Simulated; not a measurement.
A crystal relaxed with r2SCAN in a PAW code has space group P-4m2 (No. 115) and a = 4.613 Å, c = 6.486 Å.

```
atom  site       x       y       z
  Xx    1a  0.0000  0.0000  0.0000
  Te    2g  0.0000  0.5000  0.2443
  Cd    1c  0.5000  0.5000  0.5000
```

The r2SCAN gap is direct at Γ: 2.00 eV. HSE06 gives a direct gap of 2.31 eV at Γ. Meshes: r2SCAN 6×6×4, HSE06 4×4×4. r2SCAN's ε∞ is 6.1 along x and y, 6.0 along z.

Question: Which element is Xx?
A. Ca
B. Mg
C. Be
D. Zn

Answer: B. Xx is Mg: MgCdTe2 as one 4-atom ordering (P-4m2) on the zincblende lattice. Mg is surrounded by 4 Te at 2.80 Å; Te is surrounded by 2 Mg at 2.80 Å and 2 Cd at 2.84 Å; Cd is surrounded by 4 Te at 2.84 Å.

Simulation only: spin-unpolarised, and no claim that this is the phase found in nature.

No spin-orbit coupling is included; it can move band edges with weight on the heavy atoms by tenths of an eV.

The meshes of the hybrids are coarse, so their gaps aren't converged to the digits shown.

Timing: 7 timed runs behind this (inputs of 4 atoms) needed 7.6 s to 1.7 min of wall time each (median 34 s), on 2 threads (processor not recorded). Of these: r2SCAN single point, 8.5 s; r2SCAN relaxation, 34 s; HSE06 single point, 1.7 min. Each time covers all that its run computed. The program was a development build.
